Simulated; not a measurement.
Theory: DFT PBE, scalar-relativistic, plane waves, PAW. Settings: cutoff 420 eV, Γ-centred meshes spaced at most about 0.3 Å⁻¹, and about 0.25 Å⁻¹ or finer for metals (2π included), Gaussian smearing. No spin polarisation.

Each guess is relaxed in cell and atoms at zero pressure, on a coarse mesh first where it starts far from rest and then on a converged one. The steps can't lower the symmetry of the start, but it can rise. Energies are static (0 K, no zero-point motion).

Two unrelaxed guesses for Ge5Pd:

A.

Space group F-43m (No. 216). a = 7.643 Å, b = 7.643 Å, c = 7.643 Å, α = 90.00°, β = 90.00°, γ = 90.00°
```
atom  site  symmetry       x       y       z
  Ge    4d      -43m  0.2500  0.2500  0.7500
  Ge   16e       .3m  0.6250  0.1250  0.8750
  Pd    4a      -43m  0.0000  0.0000  0.0000
```

B.

Space group P6/mmm (No. 191). a = 5.543 Å, b = 5.543 Å, c = 4.562 Å, α = 90.00°, β = 90.00°, γ = 120.00°
| atom | site | symmetry | x | y | z |
| --- | --- | --- | --- | --- | --- |
| Ge | 3g | mmm | 0.0000 | 0.5000 | 0.5000 |
| Ge | 2c | -6m2 | 0.3333 | 0.6667 | 0.0000 |
| Pd | 1a | 6/mmm | 0.0000 | 0.0000 | 0.0000 |

Problem. Do they relax into the same structure? If not, which is lower?

Solution. No. A ends lower, by 18 meV/atom. A: F-43m at 18.6 Å³/atom → F-43m at 19.5 Å³/atom; B: P6/mmm at 20.2 Å³/atom → P6/mmm at 20.2 Å³/atom. Counting Ge atoms around Pd (those within 1.25 times the shortest such distance or 1.15 times the sum of covalent radii; a plus sign parts nearer from farther groups; the shortest distance is added where it is long for a bond), the end of A has Pd 16 from 3.2 Å and the end of B has Pd 6+12. The end of B holds Ge–Ge nets (shortest 2.58 Å); in the end of A the shortest Ge–Ge distance is 2.74 Å, near bonding range too. End of A. Conventional cell: a = 7.764 Å. Ge on a site of symmetry 3m is surrounded by 6 Ge at 2.74–2.75 Å, 3 Pd at 3.22 Å and 3 Ge at 3.22 Å; Ge on a site of symmetry -43m has 12 Ge at 3.22 Å and 4 Pd at 3.36 Å; Pd is surrounded by 16 Ge at 3.22–3.36 Å. End of B. Conventional cell: a = 5.152 Å, c = 5.274 Å. Ge on a site of symmetry mmm is surrounded by 4 Ge at 2.58 Å and 4 Ge at 3.03 Å; around Ge on a site of symmetry -6m2 lie 9 Ge at 2.97–3.03 Å and 3 Pd at 2.97 Å; around Pd lie 6 Ge at 2.97 Å and 12 Ge at 3.69 Å.

Ends held by symmetry can be saddle points. Neither end is the lowest form computed: that has space group P6/mmm (No. 191) and lies 0.31 eV/atom below the better end. Even the lowest of the cells shown lies +0.38 eV/atom against the elements. The k mesh leaves some 4 meV/atom of noise in the energy of each metallic cell. Some candidate types were left out of the draw beforehand, so a known form may be missing.
